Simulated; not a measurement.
## What settings do to one calculation: O started on a F site next to O started on a F site in cubic perovskite LiBaF3, 40 atoms, charge −2

unnamed code (PAW, plane waves), atoms fixed. The base input:

```yaml
crystal:
  lattice:
    - [7.917162, 0.000000, 0.000000]
    - [0.000000, 7.917162, 0.000000]
    - [0.000000, 0.000000, 7.917162]
  atoms:
    - { symbol: Ba, position: [0.999305, 0.002149, 0.987084] }
    - { symbol: Ba, position: [0.998182, 0.994648, 0.505493] }
    - { symbol: Ba, position: [0.997771, 0.497860, 0.010917] }
    - { symbol: Ba, position: [0.987495, 0.494734, 0.491289] }
    - { symbol: Ba, position: [0.509865, 0.001087, 0.020083] }
    - { symbol: Ba, position: [0.500322, 0.988039, 0.514533] }
    - { symbol: Ba, position: [0.500772, 0.494598, 0.999462] }
    - { symbol: Ba, position: [0.506468, 0.501070, 0.496616] }
    - { symbol: Li, position: [0.252065, 0.245125, 0.239572] }
    - { symbol: Li, position: [0.255587, 0.235015, 0.749366] }
    - { symbol: Li, position: [0.251549, 0.743615, 0.240875] }
    - { symbol: Li, position: [0.266143, 0.753648, 0.746546] }
    - { symbol: Li, position: [0.748101, 0.267199, 0.247730] }
    - { symbol: Li, position: [0.744808, 0.258871, 0.730231] }
    - { symbol: Li, position: [0.751619, 0.766658, 0.242992] }
    - { symbol: Li, position: [0.739765, 0.751753, 0.734448] }
    - { symbol: F, position: [0.247720, 0.267896, 0.993920] }
    - { symbol: F, position: [0.245436, 0.746796, 0.004427] }
    - { symbol: F, position: [0.250073, 0.742186, 0.493794] }
    - { symbol: F, position: [0.755579, 0.259359, 0.004038] }
    - { symbol: F, position: [0.766185, 0.242088, 0.498342] }
    - { symbol: F, position: [0.759133, 0.730112, 0.996188] }
    - { symbol: F, position: [0.759795, 0.741025, 0.498200] }
    - { symbol: F, position: [0.006999, 0.254315, 0.744542] }
    - { symbol: F, position: [0.987678, 0.761769, 0.249718] }
    - { symbol: F, position: [0.992832, 0.760281, 0.755138] }
    - { symbol: F, position: [0.494344, 0.252266, 0.248321] }
    - { symbol: F, position: [0.495729, 0.246676, 0.760144] }
    - { symbol: F, position: [0.496542, 0.735320, 0.252897] }
    - { symbol: F, position: [0.496368, 0.753154, 0.757955] }
    - { symbol: F, position: [0.248588, 0.008100, 0.245541] }
    - { symbol: F, position: [0.249369, 0.004703, 0.762759] }
    - { symbol: F, position: [0.256527, 0.495403, 0.234999] }
    - { symbol: F, position: [0.239478, 0.509904, 0.743782] }
    - { symbol: F, position: [0.730424, 0.001173, 0.245974] }
    - { symbol: F, position: [0.738612, 0.999650, 0.738663] }
    - { symbol: F, position: [0.727508, 0.493002, 0.254595] }
    - { symbol: F, position: [0.742412, 0.503799, 0.743044] }
    - { symbol: O, position: [0.249756, 0.259238, 0.499794] }
    - { symbol: O, position: [0.999903, 0.234928, 0.247880] }
  symmetry: { detect: false }
kpoints:
  mp_grid: { grid: [1, 1, 1], shift: [0.25, 0.25, 0.25] }
hamiltonian:
  xc: pbesol
total_charge: -2
scf:
  occupations: { method: fermi_dirac, width: 0.01 }
output:
  forces: true
  eigenvalues: true
  populations: true
  charged_corrections: { epsilon: 12 }
  eigenstates: { kpoints: [[0.25, 0.25, 0.25]], e_range: [-6.0, 6.0], localisation: true }
```

Command:

```sh
dft run in.yaml --threads 8 --pin off --max-ram 13300MiB --runs-dir r --events-out ev --progress --plain
```

It converged in 10 iterations and 8.3 s of wall time on 8 threads of a Platinum 8259CL processor, on a host shared with other runs; peak host memory 1 GiB; largest force component 2.00 eV/Å. The cutoff was the default, 420 eV. The base isn't a converged reference: it has few k points, and its atoms are unrelaxed. Each run below changes the keys shown and caps the iterations.

```csv
run,changed,ending,iterations,free energy less the base (meV per atom),rms change of forces (eV/Å),change of pressure (GPa),"wall time (s, shared host)"
1,"ecutwfc 350 eV, width 0.1 eV, max_iter 80",converged,10,67.6,0.006,–,3.9 CPU
2,"max_iter 14, mixing beta 1.0",converged,11,0.0,0.000,–,4.5 CPU
3,"max_iter 6, xc r2scan, total_charge 0",not converged,–,–,–,–,–
4,"mixing beta 0.2, max_iter 70, total_charge -3",converged,12,other zero,0.128,–,4.3 CPU
5,"mixing beta 0.03, max_iter 80, k points a 2×2×2 mesh centred on Γ",converged,12,0.1,0.013,–,11 CPU
6,"ecutrho_ratio 2, width 0.2 eV, max_iter 60, total_charge 4",converged,19,other zero,1.211,–,5.7 CPU
7,"xc revpbe, max_iter 50",converged,10,other zero,0.070,–,5.3 CPU
8,"mixing algorithm linear, max_iter 60",refused,–,–,–,–,–
9,"max_iter 50, total_charge -4",converged,16,other zero,0.204,–,5.6 CPU
10,"ecutwfc 800 eV, max_iter 6, ecutrho_ratio 6",not converged,–,–,–,–,–
```

«Other zero»: another functional, charge or dispersion term moves the zero of energy, so the difference says nothing of accuracy.

Which changes leave the result alone, and which of the same physical model moves the forces most?

The forces move by under 0.002 eV/Å in run 2. Run 5 (mixing beta 0.03, max_iter 80, k points a 2×2×2 mesh centred on Γ) moves them most among the runs with the same functional, charge and dispersion term, by 0.013 eV/Å.

Why did some runs give no result?

- run 3: did not converge after 6 iterations: dr2 = 6.30e-1 (threshold 1.00e-7), under the density mixer `msr1`, which `scf.mixing.algorithm: auto` chose by the deck's other keys (type `scf.mixing.algorithm: msr1` to keep it);
- run 8: YAML parse error: error: line 56 column 24: unknown variant `linear`, expected one of auto, anderson, broyden, msr1
- run 10: did not converge after 6 iterations: dr2 = 7.91e-4 (threshold 1.00e-7), under the density mixer `msr1`, which `scf.mixing.algorithm: auto` chose by the deck's other keys (type `scf.mixing.algorithm: msr1` to keep it);

Hardware for the timed runs behind this: 8 threads of Intel Xeon Platinum 8259CL. The machines were shared, and the program was a development build.
